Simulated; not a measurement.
**Energy, volume and coordination in Ga2SbP3**

All numbers below come from an electronic-structure code, DFT PBE, scalar-relativistic, plane waves, PAW. All cells share a 420 eV cutoff and Γ-centred k meshes spaced at most about 0.3 Å⁻¹ (about 0.25 or finer for metals, 2π included). No spin polarisation.

Temperature and zero-point effects are left out. Rows are sorted by volume; energies count from the lowest form computed. Coordination counts P or Sb atoms around Ga (for each partner element, those within 1.25 times its shortest distance or 1.15 times the sum of covalent radii, where it is the nearest in units of that sum or under 1.3; the shortest distance is added where it is long for a bond).

```tsv
row	form	source	atoms	coordination	V (Å³/atom)	gap on mesh (eV)	ΔE (meV/atom)
1	P4/mmm	invented	6	Ga 9	18.2	0	92
2	P6/mmm	invented	6	Ga 6	19.8	0	251
3	P-6m2	invented	6	Ga 3 from 3.3 Å	20.4	0	?
4	P6_3/mmc	invented	12	Ga 6 from 2.8 Å	23.0	0	0
5	R-3m	invented	6	Ga 4	24.9	0	597
```

The cell of row 3:

```
Ga Sb P
1.0
     4.45942    0.00000    0.00000
    -2.22971    3.86197    0.00000
     0.00000    0.00000    7.09942
Ga Sb P
2 1 3
Direct
  0.66667 0.33333 0.28523
  0.66667 0.33333 0.71477
  0.00000 0.00000 0.00000
  0.00000 0.00000 0.50000
  0.33333 0.66667 0.00000
  0.33333 0.66667 0.50000
```

**Question.** How far above the lowest form does the open row lie?

**Answer.** 188 meV/atom, which puts it above row 1 and below row 2. The shortest distance is 2.57 Å (Sb–P and P–P) in row 3 and 2.22 Å (P–P) in the lowest form (row 4). The lowest form (row 4) holds P–P units of three or more atoms (shortest 2.22 Å); in row 3 the shortest P–P distance is 2.57 Å, near bonding range too.

An observed structure of this formula, if there is one, may be missing.

Spin–orbit coupling, which can matter for Sb, is left out. Cells relaxed within their symmetry can be saddle points. Some types were kept out of the candidates beforehand, so the set may lack a known form.
